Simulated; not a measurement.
# Thickness series of a Mo/GaN/Mo junction, part 5 of 7

Aim: the conductance of Mo/GaN/Mo junctions as the barrier thickens. Both electrodes are Mo bcc(001); the barrier is GaN zinc blende(001) (N and N faces). In the first transport cell, after relaxation, the nearest pair of electrode and barrier is Mo–N at 2.35 Å, along the normal, at the lower face and Mo–N at 2.35 Å, along the normal, at the upper one. All share a net of side 3.217 Å, which strains the lower electrode by +2.1 % and the barrier by +0.0 %, against typed lattice constants near PBE's. The first steps treat the bulk electrodes alone.

PBE DFT, plane waves, PAW files (the session's first sound run).

So far, transmission at the Fermi level (a spin, zone mean): step 4 (transmission over a wide range of energy) 0.0486; step 5 (conductance on a fine mesh, atomic planes in the barrier 5, gap between the …) 0.0622; step 6 (conductance on a fine mesh, atomic planes in the barrier 7, gap between the …) 0.0384; step 7 (conductance, 31 atoms) 0.0362. Also channels of the lower lead: step 4 1.7.

**8. Conductance on a fine mesh, atomic planes in the barrier 11, gap between the electrodes 13.75 Å**

Level of this step: PBE DFT, plane waves, PAW files; ballistic transmission by layer matching between semi-infinite leads.

System of this step: Mo/GaN/Mo. The cell holds 33 atoms: 22 Mo, 6 N and 5 Ga. Cell: a = 3.217 Å, b = 3.217 Å, c = 58.606 Å, α = 90.0°, β = 90.0°, γ = 90.0°. Regions: left electrode, 11 atoms (11 Mo); barrier, 11 atoms (6 N and 5 Ga); right electrode, 11 atoms (11 Mo). Vacuum lies along c.

Barrier layers are added or taken out in the middle, and the relaxed faces stay.

File input.yaml:

```yaml
crystal:
  lattice:
    - [3.217, 0.0, 0.0]
    - [0.0, 3.217, 0.0]
    - [0.0, 0.0, 58.6064733579]
  atoms:
    - { symbol: Mo, position: [0.0, 0.0, 0.1194407307] }
    - { symbol: Mo, position: [0.5, 0.5, 0.1460862828] }
    - { symbol: Mo, position: [0.0, 0.0, 0.1727318348] }
    - { symbol: Mo, position: [0.5, 0.5, 0.1993773869] }
    - { symbol: Mo, position: [0.0, 0.0, 0.226022939] }
    - { symbol: Mo, position: [0.5, 0.5, 0.2526684911] }
    - { symbol: Mo, position: [0.0, 0.0, 0.2793140432] }
    - { symbol: Mo, position: [0.5, 0.5, 0.3059595953] }
    - { symbol: Mo, position: [0.0, 0.0, 0.3326051474] }
    - { symbol: Mo, position: [0.5, 0.5, 0.3592506995] }
    - { symbol: Mo, position: [0.0, 0.0, 0.3826807472] }
    - { symbol: "N", position: [0.5, 0.5, 0.3993920776] }
    - { symbol: Ga, position: [0.5, 0.0, 0.4216564461] }
    - { symbol: "N", position: [0.0, 0.0, 0.4416437141] }
    - { symbol: Ga, position: [0.0, 0.5, 0.4612071754] }
    - { symbol: "N", position: [0.5, 0.5, 0.4806035941] }
    - { symbol: Ga, position: [0.5, 0.0, 0.5000000113] }
    - { symbol: "N", position: [0.0, 0.0, 0.5193964299] }
    - { symbol: Ga, position: [0.0, 0.5, 0.5387928471] }
    - { symbol: "N", position: [0.5, 0.5, 0.558356306] }
    - { symbol: Ga, position: [0.5, 0.0, 0.5783435709] }
    - { symbol: "N", position: [0.0, 0.0, 0.6006079369] }
    - { symbol: Mo, position: [0.5, 0.5, 0.6173192597] }
    - { symbol: Mo, position: [0.0, 0.0, 0.6407493005] }
    - { symbol: Mo, position: [0.5, 0.5, 0.6673948526] }
    - { symbol: Mo, position: [0.0, 0.0, 0.6940404047] }
    - { symbol: Mo, position: [0.5, 0.5, 0.7206859568] }
    - { symbol: Mo, position: [0.0, 0.0, 0.7473315089] }
    - { symbol: Mo, position: [0.5, 0.5, 0.773977061] }
    - { symbol: Mo, position: [0.0, 0.0, 0.8006226131] }
    - { symbol: Mo, position: [0.5, 0.5, 0.8272681652] }
    - { symbol: Mo, position: [0.0, 0.0, 0.8539137172] }
    - { symbol: Mo, position: [0.5, 0.5, 0.8805592693] }
kpoints:
  mp_grid: { grid: [8, 8, 1] }
scf:
  occupations: { method: fermi_dirac, width: 0.1 }
  max_iter: 150
hamiltonian:
  xc: pbe
output:
  transmission:
    kmesh: [26, 26]
    e_range: [-0.26, 0.27]
    de: 0.0375
    leads: [[4, 5], [27, 28]]
```

The run is started by

```
$ dft run input.yaml --threads 8 --pin off --max-ram 24576MiB --backend cpu --events-out ev --progress --plain --runs-dir out
```

Numbers of over 12 decimals in the logs are rounded to 6 here.

The log of the run:

```text
[...]
Crystal: 33 atoms, lattice volume = 606.524 Å³
Basis set: ecut = 420 eV, 11867 PW (Γ)
Bands: 242, of which v1, the nominal top of the filled ones, is band 202 counted from 1 (201 counted from 0)
Symmetry: 8 space group operations
[...]
k-points: 15 of 64
[...]
channels       : 1.642012e0 a spin
[...]
slowest decay  : 0.0085 /Å at (0.3846, 0.3846)
[...]
filled         : 45.3 meV under the level at which it is neutral
    channels       : 1.612426e0 a spin
[...]
slowest decay  : 0.0214 /Å at (0.1923, 0.4615)
  junction   : crystal 0 to crystal 1, 14.73 to 43.72 Å
    transmission   : 1.731490e-2 a spin
[...]
resistance     : 6.9454e-2 Ω µm² beyond half of each lead's own
[key lines of the parts left out:]
SCF converged after 9 iterations
Free energy (F): -130247.247753 eV
Fermi energy:    13.438102 eV
```

Wall time 4.9 min (8 threads of Arm Neoverse V2, shared host); peak memory 5.8 GiB; 29 min of CPU time.

One spin. The transmission, zone mean by energy, zero at the Fermi level:

```
energy (eV)  transmission, zone mean
     -0.260                  0.00355
     -0.223                   0.0110
     -0.185                  0.00448
     -0.147                  0.00347
     -0.110                  0.00555
     -0.072                   0.0153
     -0.035                   0.0220
      0.003                   0.0173
      0.040                   0.0189
      0.077                   0.0232
      0.115                   0.0293
      0.152                   0.0378
      0.190                   0.0448
      0.228                   0.0410
      0.265                   0.0209
```

G = 1.4e13 S/m² (1/G = 0.0703 Ω µm²), 0.65 times the step before of this kind, a change inside the error estimates. The largest error estimate is 61 %, from the mesh across the current. In the worse lead the potential repeats within 48 meV, which the program flags as too much for a lead, so G carries that doubt.

**9. Conductance, atomic planes in the barrier 13, gap between the electrodes 16.02 Å**

System of this step: Mo/GaN/Mo. The cell holds 35 atoms: 22 Mo, 7 N and 6 Ga. Cell: a = 3.217 Å, b = 3.217 Å, c = 60.880 Å, α = 90.0°, β = 90.0°, γ = 90.0°. Regions: left electrode, 11 atoms (11 Mo); barrier, 13 atoms (7 N and 6 Ga); right electrode, 11 atoms (11 Mo). Vacuum lies along c.

Barrier layers are added or taken out in the middle, and the relaxed faces stay.

File input.yaml:

```yaml
crystal:
  lattice:
    - [3.217, 0.0, 0.0]
    - [0.0, 3.217, 0.0]
    - [0.0, 0.0, 60.8799846574]
  atoms:
    - { symbol: Mo, position: [0.0, 0.0, 0.1149803181] }
    - { symbol: Mo, position: [0.5, 0.5, 0.1406308147] }
    - { symbol: Mo, position: [0.0, 0.0, 0.1662813112] }
    - { symbol: Mo, position: [0.5, 0.5, 0.1919318078] }
    - { symbol: Mo, position: [0.0, 0.0, 0.2175823044] }
    - { symbol: Mo, position: [0.5, 0.5, 0.243232801] }
    - { symbol: Mo, position: [0.0, 0.0, 0.2688832976] }
    - { symbol: Mo, position: [0.5, 0.5, 0.2945337942] }
    - { symbol: Mo, position: [0.0, 0.0, 0.3201842907] }
    - { symbol: Mo, position: [0.5, 0.5, 0.3458347873] }
    - { symbol: Mo, position: [0.0, 0.0, 0.3683898598] }
    - { symbol: "N", position: [0.5, 0.5, 0.3844771198] }
    - { symbol: Ga, position: [0.5, 0.0, 0.4059100444] }
    - { symbol: "N", position: [0.0, 0.0, 0.4251509049] }
    - { symbol: Ga, position: [0.0, 0.5, 0.4439837853] }
    - { symbol: "N", position: [0.5, 0.5, 0.4626558612] }
    - { symbol: Ga, position: [0.5, 0.0, 0.4813279357] }
    - { symbol: "N", position: [0.0, 0.0, 0.5000000115] }
    - { symbol: Ga, position: [0.0, 0.5, 0.518672086] }
    - { symbol: "N", position: [0.5, 0.5, 0.5373441619] }
    - { symbol: Ga, position: [0.5, 0.0, 0.5560162363] }
    - { symbol: "N", position: [0.0, 0.0, 0.5748491145] }
    - { symbol: Ga, position: [0.0, 0.5, 0.594089972] }
    - { symbol: "N", position: [0.5, 0.5, 0.6155228942] }
    - { symbol: Mo, position: [0.0, 0.0, 0.6316101468] }
    - { symbol: Mo, position: [0.5, 0.5, 0.6541652127] }
    - { symbol: Mo, position: [0.0, 0.0, 0.6798157093] }
    - { symbol: Mo, position: [0.5, 0.5, 0.7054662058] }
    - { symbol: Mo, position: [0.0, 0.0, 0.7311167024] }
    - { symbol: Mo, position: [0.5, 0.5, 0.756767199] }
    - { symbol: Mo, position: [0.0, 0.0, 0.7824176956] }
    - { symbol: Mo, position: [0.5, 0.5, 0.8080681922] }
    - { symbol: Mo, position: [0.0, 0.0, 0.8337186888] }
    - { symbol: Mo, position: [0.5, 0.5, 0.8593691853] }
    - { symbol: Mo, position: [0.0, 0.0, 0.8850196819] }
kpoints:
  mp_grid: { grid: [8, 8, 1] }
scf:
  occupations: { method: fermi_dirac, width: 0.1 }
  max_iter: 150
hamiltonian:
  xc: pbe
output:
  transmission:
    kmesh: [26, 26]
    e_range: [-0.26, 0.27]
    de: 0.0375
    leads: [[4, 5], [29, 30]]
```

The log of the run:

```text
[...]
Crystal: 35 atoms, lattice volume = 630.052 Å³
Basis set: ecut = 420 eV, 12331 PW (Γ)
Bands: 253, of which v1, the nominal top of the filled ones, is band 211 counted from 1 (210 counted from 0)
Symmetry: 8 space group operations
[...]
k-points: 15 of 64
[...]
channels       : 1.642012e0 a spin
[...]
slowest decay  : 0.0087 /Å at (0.3846, 0.3846)
[...]
filled         : 45.4 meV under the level at which it is neutral
    channels       : 1.612426e0 a spin
[...]
slowest decay  : 0.0213 /Å at (0.1923, 0.4615)
  junction   : crystal 0 to crystal 1, 14.73 to 45.99 Å
    transmission   : 1.255713e-2 a spin
[...]
resistance     : 8.7806e-2 Ω µm² beyond half of each lead's own
[key lines of the parts left out:]
SCF converged after 10 iterations
Free energy (F): -134415.156974 eV
Fermi energy:    13.357086 eV
```

It took 5.4 min on 8 threads; peak memory 6.2 GiB.

One spin. Transmission, zone mean against energy, zero at the Fermi level:

```
energy (eV)  transmission, zone mean
     -0.260                  0.00378
     -0.223                  0.00296
     -0.185                  0.00932
     -0.147                  0.00631
     -0.110                   0.0117
     -0.072                   0.0162
     -0.035                   0.0164
      0.003                   0.0126
      0.040                   0.0147
      0.077                   0.0203
      0.115                   0.0265
      0.152                   0.0381
      0.190                   0.0444
      0.228                   0.0449
      0.265                   0.0308
```

G = 1.1e13 S/m² (1/G = 0.0886 Ω µm²), 0.79 times the step before of this kind, a change inside the error estimates. The largest error estimate is 84 %, from the leads' potential steps. In the worse lead the potential repeats within 48 meV, which the program flags as too much for a lead, so G carries that doubt.

**10. Conductance on a fine mesh, atomic planes in the barrier 15, gap between the electrodes 18.3 Å**

System of this step: Mo/GaN/Mo. The cell holds 37 atoms: 22 Mo, 8 N and 7 Ga. Its edges and angles: a = 3.217 Å, b = 3.217 Å, c = 63.153 Å, α = 90.0°, β = 90.0°, γ = 90.0°. Regions: left electrode, 11 atoms (11 Mo); barrier, 15 atoms (8 N and 7 Ga); right electrode, 11 atoms (11 Mo). Vacuum lies along c.

Barrier layers are added or taken out in the middle, and the relaxed faces stay.

File input.yaml:

```yaml
crystal:
  lattice:
    - [3.217, 0.0, 0.0]
    - [0.0, 3.217, 0.0]
    - [0.0, 0.0, 63.153495957]
  atoms:
    - { symbol: Mo, position: [0.0, 0.0, 0.1108410531] }
    - { symbol: Mo, position: [0.5, 0.5, 0.1355681377] }
    - { symbol: Mo, position: [0.0, 0.0, 0.1602952224] }
    - { symbol: Mo, position: [0.5, 0.5, 0.185022307] }
    - { symbol: Mo, position: [0.0, 0.0, 0.2097493916] }
    - { symbol: Mo, position: [0.5, 0.5, 0.2344764762] }
    - { symbol: Mo, position: [0.0, 0.0, 0.2592035608] }
    - { symbol: Mo, position: [0.5, 0.5, 0.2839306455] }
    - { symbol: Mo, position: [0.0, 0.0, 0.3086577301] }
    - { symbol: Mo, position: [0.5, 0.5, 0.3333848147] }
    - { symbol: Mo, position: [0.0, 0.0, 0.3551279098] }
    - { symbol: "N", position: [0.5, 0.5, 0.3706360321] }
    - { symbol: Ga, position: [0.5, 0.0, 0.3912973764] }
    - { symbol: "N", position: [0.0, 0.0, 0.4098455703] }
    - { symbol: Ga, position: [0.0, 0.5, 0.4280004714] }
    - { symbol: "N", position: [0.5, 0.5, 0.4460003568] }
    - { symbol: Ga, position: [0.5, 0.0, 0.4640002409] }
    - { symbol: "N", position: [0.0, 0.0, 0.4820001264] }
    - { symbol: Ga, position: [0.0, 0.5, 0.5000000104] }
    - { symbol: "N", position: [0.5, 0.5, 0.5179998959] }
    - { symbol: Ga, position: [0.5, 0.0, 0.53599978] }
    - { symbol: "N", position: [0.0, 0.0, 0.5539996654] }
    - { symbol: Ga, position: [0.0, 0.5, 0.5719995495] }
    - { symbol: "N", position: [0.5, 0.5, 0.5901544484] }
    - { symbol: Ga, position: [0.5, 0.0, 0.6087026395] }
    - { symbol: "N", position: [0.0, 0.0, 0.6293639814] }
    - { symbol: Mo, position: [0.5, 0.5, 0.6448720966] }
    - { symbol: Mo, position: [0.0, 0.0, 0.6666151853] }
    - { symbol: Mo, position: [0.5, 0.5, 0.6913422699] }
    - { symbol: Mo, position: [0.0, 0.0, 0.7160693545] }
    - { symbol: Mo, position: [0.5, 0.5, 0.7407964392] }
    - { symbol: Mo, position: [0.0, 0.0, 0.7655235238] }
    - { symbol: Mo, position: [0.5, 0.5, 0.7902506084] }
    - { symbol: Mo, position: [0.0, 0.0, 0.814977693] }
    - { symbol: Mo, position: [0.5, 0.5, 0.8397047776] }
    - { symbol: Mo, position: [0.0, 0.0, 0.8644318623] }
    - { symbol: Mo, position: [0.5, 0.5, 0.8891589469] }
kpoints:
  mp_grid: { grid: [8, 8, 1] }
scf:
  occupations: { method: fermi_dirac, width: 0.1 }
  max_iter: 150
hamiltonian:
  xc: pbe
output:
  transmission:
    kmesh: [26, 26]
    e_range: [-0.26, 0.27]
    de: 0.0375
    leads: [[4, 5], [31, 32]]
```

The log of the run:

```text
[...]
Crystal: 37 atoms, lattice volume = 653.581 Å³
Basis set: ecut = 420 eV, 12755 PW (Γ)
Bands: 264, of which v1, the nominal top of the filled ones, is band 220 counted from 1 (219 counted from 0)
Symmetry: 8 space group operations
[...]
k-points: 15 of 64
[...]
channels       : 1.642012e0 a spin
[...]
slowest decay  : 0.0084 /Å at (0.3846, 0.3846)
[...]
filled         : 45.3 meV under the level at which it is neutral
    channels       : 1.612426e0 a spin
[...]
slowest decay  : 0.0213 /Å at (0.1923, 0.4615)
  junction   : crystal 0 to crystal 1, 14.73 to 48.26 Å
    transmission   : 8.909902e-3 a spin
[...]
resistance     : 1.1899e-1 Ω µm² beyond half of each lead's own
[key lines of the parts left out:]
SCF converged after 10 iterations
Free energy (F): -138583.066406 eV
Fermi energy:    13.280126 eV
```

Elapsed: 5.5 min, on 8 threads; peak memory 6.7 GiB; 32 min of CPU time.

G = 8.3e12 S/m² (1/G = 0.120 Ω µm²), 0.74 times the step before of this kind, a change inside the error estimates. The largest error estimate is 93 %, from the leads' potential steps. In the worse lead the potential repeats within 48 meV, which the program flags as too much for a lead, so G carries that doubt.

**11. Conductance, atomic planes in the barrier 19, gap between the electrodes 22.85 Å**

System of this step: Mo/GaN/Mo. The cell holds 41 atoms: 22 Mo, 10 N and 9 Ga. Its edges and angles: a = 3.217 Å, b = 3.217 Å, c = 67.701 Å, α = 90.0°, β = 90.0°, γ = 90.0°. Regions: left electrode, 11 atoms (11 Mo); barrier, 19 atoms (10 N and 9 Ga); right electrode, 11 atoms (11 Mo). Vacuum lies along c.

Barrier layers are added or taken out in the middle, and the relaxed faces stay.

File input.yaml:

```yaml
crystal:
  lattice:
    - [3.217, 0.0, 0.0]
    - [0.0, 3.217, 0.0]
    - [0.0, 0.0, 67.7005185561]
  atoms:
    - { symbol: Mo, position: [0.0, 0.0, 0.1033965492] }
    - { symbol: Mo, position: [0.5, 0.5, 0.1264628694] }
    - { symbol: Mo, position: [0.0, 0.0, 0.1495291896] }
    - { symbol: Mo, position: [0.5, 0.5, 0.1725955098] }
    - { symbol: Mo, position: [0.0, 0.0, 0.19566183] }
    - { symbol: Mo, position: [0.5, 0.5, 0.2187281502] }
    - { symbol: Mo, position: [0.0, 0.0, 0.2417944704] }
    - { symbol: Mo, position: [0.5, 0.5, 0.2648607906] }
    - { symbol: Mo, position: [0.0, 0.0, 0.2879271108] }
    - { symbol: Mo, position: [0.5, 0.5, 0.310993431] }
    - { symbol: Mo, position: [0.0, 0.0, 0.3312761777] }
    - { symbol: "N", position: [0.5, 0.5, 0.345742716] }
    - { symbol: Ga, position: [0.5, 0.0, 0.3650163662] }
    - { symbol: "N", position: [0.0, 0.0, 0.3823187934] }
    - { symbol: Ga, position: [0.0, 0.5, 0.3992543427] }
    - { symbol: "N", position: [0.5, 0.5, 0.4160452879] }
    - { symbol: Ga, position: [0.5, 0.0, 0.4328362317] }
    - { symbol: "N", position: [0.0, 0.0, 0.4496271769] }
    - { symbol: Ga, position: [0.0, 0.5, 0.4664181207] }
    - { symbol: "N", position: [0.5, 0.5, 0.4832090659] }
    - { symbol: Ga, position: [0.5, 0.0, 0.5000000097] }
    - { symbol: "N", position: [0.0, 0.0, 0.5167909549] }
    - { symbol: Ga, position: [0.0, 0.5, 0.5335818987] }
    - { symbol: "N", position: [0.5, 0.5, 0.5503728439] }
    - { symbol: Ga, position: [0.5, 0.0, 0.5671637878] }
    - { symbol: "N", position: [0.0, 0.0, 0.5839547329] }
    - { symbol: Ga, position: [0.0, 0.5, 0.6007456768] }
    - { symbol: "N", position: [0.5, 0.5, 0.617681224] }
    - { symbol: Ga, position: [0.5, 0.0, 0.6349836485] }
    - { symbol: "N", position: [0.0, 0.0, 0.6542572966] }
    - { symbol: Mo, position: [0.5, 0.5, 0.6687238283] }
    - { symbol: Mo, position: [0.0, 0.0, 0.689006569] }
    - { symbol: Mo, position: [0.5, 0.5, 0.7120728892] }
    - { symbol: Mo, position: [0.0, 0.0, 0.7351392094] }
    - { symbol: Mo, position: [0.5, 0.5, 0.7582055296] }
    - { symbol: Mo, position: [0.0, 0.0, 0.7812718498] }
    - { symbol: Mo, position: [0.5, 0.5, 0.80433817] }
    - { symbol: Mo, position: [0.0, 0.0, 0.8274044902] }
    - { symbol: Mo, position: [0.5, 0.5, 0.8504708104] }
    - { symbol: Mo, position: [0.0, 0.0, 0.8735371306] }
    - { symbol: Mo, position: [0.5, 0.5, 0.8966034508] }
kpoints:
  mp_grid: { grid: [8, 8, 1] }
scf:
  occupations: { method: fermi_dirac, width: 0.1 }
  max_iter: 150
hamiltonian:
  xc: pbe
output:
  transmission:
    kmesh: [26, 26]
    e_range: [-0.26, 0.27]
    de: 0.0375
    leads: [[4, 5], [35, 36]]
```

The log of the run:

```text
[...]
Crystal: 41 atoms, lattice volume = 700.639 Å³
Basis set: ecut = 420 eV, 13683 PW (Γ)
Bands: 285, of which v1, the nominal top of the filled ones, is band 238 counted from 1 (237 counted from 0)
Symmetry: 8 space group operations
[...]
k-points: 15 of 64
[...]
channels       : 1.642012e0 a spin
[...]
slowest decay  : 0.0085 /Å at (0.3846, 0.3846)
[...]
filled         : 45.4 meV under the level at which it is neutral
    channels       : 1.612426e0 a spin
[...]
slowest decay  : 0.0213 /Å at (0.1923, 0.4615)
  junction   : crystal 0 to crystal 1, 14.73 to 52.81 Å
    transmission   : 3.998625e-3 a spin
[...]
resistance     : 2.0901e-1 Ω µm² beyond half of each lead's own
[key lines of the parts left out:]
SCF converged after 11 iterations
Free energy (F): -146918.884591 eV
Fermi energy:    13.137027 eV
```

Elapsed: 6.1 min, on 8 threads; peak memory 7.7 GiB; 36 min of CPU time.

One spin. Transmission, zone mean against energy, zero at the Fermi level:

```
energy (eV)  transmission, zone mean
     -0.260                  0.00195
     -0.223                  0.00274
     -0.185                  0.00701
     -0.147                  0.00518
     -0.110                   0.0108
     -0.072                   0.0114
     -0.035                  0.00549
      0.003                  0.00400
      0.040                  0.00585
      0.077                   0.0107
      0.115                   0.0240
      0.152                   0.0253
      0.190                   0.0240
      0.228                   0.0299
      0.265                   0.0409
```

G = 4.8e12 S/m² (1/G = 0.210 Ω µm²), 0.57 times the step before of this kind, a change inside the error estimates. The largest error estimate is 119 %, from the leads' potential steps. In the worse lead the potential repeats within 48 meV, which the program flags as too much for a lead, so G carries that doubt.

(Part 5 of 7 ends here.)

[Logs are printed without paths, hosts, clocks, repeated set-up lines and the standing remarks that a program may print on its own settings, such as how far it seeks lower states.]

[Hosts, paths, dates, database ids (printed as entryN), source tags and the programs' standing remarks are cut or masked in the printed files.]
